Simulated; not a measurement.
## Energy ranking of Si4C structures

Level of theory: DFT PBE, scalar-relativistic, plane waves, PAW. Settings: cutoff 420 eV, Γ-centred meshes spaced at most about 0.3 Å⁻¹, and about 0.25 Å⁻¹ or finer for metals (2π included), Gaussian smearing. Spin is collinear in cells that carry moments; the others ran without spin or lost their moments.

Energies over the elements count from the elements' standard structures at the same level, with no fitted energy shifts.

These are static total energies at zero pressure. Only the structures computed here compete, so a lower one can exist. For metals, differences of a few meV/atom aren't resolved. Weakly bound directions are ill-defined at this level, which has no dispersion term (P-3m1), and this can change margins and order among such cells. Kohn–Sham gaps at this level usually fall short of measured ones. The reference form of C is held partly by dispersion forces, which this level lacks. Another magnetic order may lie lower.

Invented guesses were relaxed alike, and ends that match in structure, energy and magnetic state were merged. ΔE counts from the first row. Coordination counts Si atoms around C (those within 1.25 times the shortest such distance or 1.15 times the sum of covalent radii; a plus sign parts nearer from farther groups; the shortest distance is added where it is long for a bond). The ends were matched against large subsets of the Crystallography Open Database and the Materials Project, so a missing match doesn't prove that a structure is unreported.

| # | reached from | type and space group | atoms | Å³/atom | coordination | ΔE (meV/atom) | gap on mesh (eV) | moments | in databases |
| --- | --- | --- | --- | --- | --- | --- | --- | --- | --- |
| 1 | a cell proposed by chemical analogy | I4_1/a (No. 88) | 10 | 15.9 | C 4 | 0 | 0.83 | none | no match |
| 2 | a cell proposed by chemical analogy | I4_1/amd (No. 141) | 10 | 16.0 | C 4 | 172 | 0.00 | none | no match |
| 3 | a cell proposed by chemical analogy | R3m (No. 160) | 10 | 16.1 | C 1+3 | 186 | 0.00 | none | no match |
| 4 | Si and C ordered on hcp sites | P-6m2 (No. 187) | 10 | 14.2 | C 4 | 263 | 0.00 | none | no match |
| 5 | NbF4 type (I4/mmm) | I4/mmm (No. 139) | 5 | 12.5 | C 2+4 | 546 | 0.00 | none | no match |
| 6 | Si and C ordered on hcp sites | P6_3/mmc (No. 194) | 10 | 12.7 | C 6 | 552 | 0.00 | none | no match |
| 7 | 4-, 5-connected net, elements by coordination | C2/m (No. 12) | 5 | 13.6 | C 4 | 571 | 0.00 | none | no match |
| 8 | Si and C ordered on hcp sites | P-3m1 (No. 164) | 10 | 15.7 | C 6 | 584 | 0.00 | none | no match |
| 9 | Si and C ordered on fcc sites, changed on relaxing | I4/mmm (No. 139) | 5 | 12.5 | C 8 from 2.3 Å | 754 | 0.00 | none | no match |
| 10 | random cell | R-3m (No. 166) | 5 | 13.1 | C 6 | 770 | 0.00 | none | no match |
| 11 | Fe4N type (Pm-3m) | Pm-3m (No. 221) | 5 | 13.2 | C 6 | 824 | 0.00 | none | no match |
| 12 | Hg4Pt type (Im-3m) | Im-3m (No. 229) | 5 | 13.7 | C 8 from 2.2 Å | 867 | 0.00 | none | no match |
| 13 | random cell | P6/mmm (No. 191) | 5 | 16.2 | C 2 | 1121 | 0.00 | none | no match |
| 14 | BaIn4 type (I4/mmm) | I4/mmm (No. 139) | 5 | 16.5 | C 18 from 3.1 Å | 1365 | 0.00 | parallel, 1.3 μB | no match |
| 15 | random cell | F-43m (No. 216) | 5 | 16.7 | C 12 from 2.9 Å | 1484 | 0.00 | none | no match |

The lowest: Space group I4_1/a (No. 88), tetragonal, a = 7.942 Å, c = 5.051 Å. Around Si lie 1 C at 1.93 Å and 3 Si at 2.34–2.42 Å; around C lie 4 Si at 1.93 Å. Its energy over the elements is +0.100 eV/atom. A positive value: parting into the elements would lower its energy. An observed structure of this formula, if there is one, may be missing.

```cif
data_structure
_symmetry_space_group_name_H-M 'P 1'
_symmetry_Int_Tables_number 1
_cell_length_a 6.1574
_cell_length_b 6.1574
_cell_length_c 6.1574
_cell_angle_alpha 99.683
_cell_angle_beta 99.683
_cell_angle_gamma 131.576
_cell_volume 159.28
loop_
_atom_site_label
_atom_site_type_symbol
_atom_site_fract_x
_atom_site_fract_y
_atom_site_fract_z
_atom_site_occupancy
Si1 Si 0.45168 0.85669 0.22836 1
Si2 Si 0.14331 0.37167 0.59499 1
Si3 Si 0.12166 0.02667 0.72836 1
Si4 Si 0.62833 0.22333 0.77164 1
Si5 Si 0.60669 0.87833 0.90501 1
Si6 Si 0.77667 0.54832 0.40501 1
Si7 Si 0.29832 0.39331 0.27164 1
Si8 Si 0.97333 0.70168 0.09499 1
C1 C 0.75000 0.25000 0.50000 1
C2 C 0.00000 0.00000 0.00000 1
```

The second: Space group I4_1/amd (No. 141), tetragonal, a = 3.535 Å, c = 25.538 Å. Si on its first site has 2 C at 2.03 Å and 2 Si at 2.30 Å; Si on its second site has 4 Si at 2.28–2.30 Å; around C lie 4 Si at 2.03 Å. Counting Si atoms around C, the first and the second both have C 4. The first holds Si–Si bonds in all directions (shortest 2.34 Å); the second holds Si–Si nets (shortest 2.28 Å). Cells relaxed within their symmetry can be saddle points.

```
Si C
1.0
    -1.76738    1.76738   12.76915
     1.76738   -1.76738   12.76915
     1.76738    1.76738  -12.76915
Si C
8 2
Direct
  0.53917 0.03917 0.50000
  0.59683 0.59683 0.00000
  0.15317 0.65317 0.50000
  0.21083 0.21083 0.00000
  0.78917 0.78917 0.00000
  0.34683 0.84683 0.50000
  0.40317 0.40317 0.00000
  0.96083 0.46083 0.50000
  0.75000 0.25000 0.50000
  0.00000 0.00000 0.00000
```

Some structure types and database cells were kept out of the candidates from the start, so a known form may be missing.
